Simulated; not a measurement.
## An input for YGe₂Pd₂

System: YGe₂Pd₂, a generated cell with substituted elements and displaced atoms (not relaxed); the cell holds 5 atoms.

Method: development build ahead of 0.2.0, DFT, PBE, PAW, plane waves, scalar-relativistic.

```yaml
crystal:
  lattice:
    - [-0.005698, 4.192001, 0.000145]
    - [4.365114, -0.005698, -0.046879]
    - [2.235633, 2.092978, -4.895012]
  atoms:
    - { symbol: "Y", position: [0.945319, 0.934861, 0.013668] }
    - { symbol: Pd, position: [0.74182, 0.250412, 0.51483] }
    - { symbol: Pd, position: [0.315031, 0.778582, 0.455509] }
    - { symbol: Ge, position: [0.323866, 0.455956, 0.286387] }
    - { symbol: Ge, position: [0.575148, 0.723562, 0.758012] }
hamiltonian:
  xc: pbe
  pseudopotentials: { kind: paw }
basis:
  ecutwfc: 420
kpoints:
  mp_grid: { grid: [6, 6, 5] }
scf:
  occupations: { method: fixed }
  lower_state_search: "off"
  max_iter: 80
output:
  forces: true
  stress: true
```

Launched as:
```sh
dft run input.yaml --threads 2 --pin off --max-ram 5120MiB --backend cpu --events-out ev --progress --plain --runs-dir out
```

Machine: 2 threads of Arm Neoverse V1, on a shared host.

Does the program run this input?

No, it refuses it: inconsistent input (scf.occupations.method, magnetization): a σ = 0 step fill (method: fixed, or a smearing width below the step floor) cannot realise an odd electron count (75) without a locked total moment — the per-k integer fill puts the same N_el/2 bands in each spin channel; set magnetization.spin_polarized: true with magnetization.spin_locking.lock_magnetization: hard and an odd magnetization.initial_magnetization (the unpaired electron then fills one channel), or use a smearing method with a finite width, such as fermi_dirac

What has to change?

The setting at fault is “fixed occupations”: with Fermi–Dirac smearing of 0.05 eV and the automatic number of bands the same cell converges in 8 iterations, with no gap on the k-mesh. Changes that cure it: Fermi–Dirac smearing of 0.1 eV (8 iterations, free energy shifted by -5.2 meV/atom, zero-width estimate shifted by +0.2 meV/atom, forces change by up to 0.014 eV/Å).
